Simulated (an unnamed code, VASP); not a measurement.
# One calculation of BeSe, two programs

```
Be Se
1.0
     0.00000    2.53294    2.53294
     2.53294    0.00000    2.53294
     2.53294    2.53294    0.00000
Be Se
1 1
Direct
  0.00000 0.00000 0.00000
  0.25000 0.25000 0.25000
```

The cell was built by a generator and needn't be a form met in nature.

Alike in both runs: functional r2SCAN; k mesh 9 × 9 × 9; no spin polarisation.

The unnamed code relaxed the structure, and its values are those at the end. VASP's run is a single point on that final structure, the one shown.

|  | VASP | unnamed code |
| --- | --- | --- |
| version | VASP 6.6.1 | unnamed code |
| potentials or method | VASP PAW PBE potentials, release 64 (Be, Se) | PAW plane waves |
| plane-wave cutoff (eV) | 520 | 500 |
| occupations | fermi-dirac, width 0.1 eV | fermi-dirac |
| valence electrons in the cell | 8 | 18 |

|  | VASP | unnamed code | unnamed code less VASP |
| --- | --- | --- | --- |
| pressure (GPa) | 5.3 | 5.0 | -0.33 |

The two sets of potentials don't hold the same shells in valence.

Caveats: the PAW data sets were made with another functional, which shifts forces and pressure a little (VASP); an odd mesh through Γ misses points on the zone boundary, where band edges often lie. r2SCAN opens gaps a little over a GGA but as a rule still falls short of measured ones.

How long it took:

- unnamed code: 20 s of wall time on 2 threads of an Arm Neoverse V1, started by `dft run input.yaml --threads 2 --pin off --max-ram 3584MiB --backend cpu --events-out ev --progress --plain --runs-dir out`.

Each time is that of a single run on a shared host, so it is rough. The unnamed code's time covers its whole relaxation, of 4 steps. The unnamed code was a development build. These times show the scale of the cost.
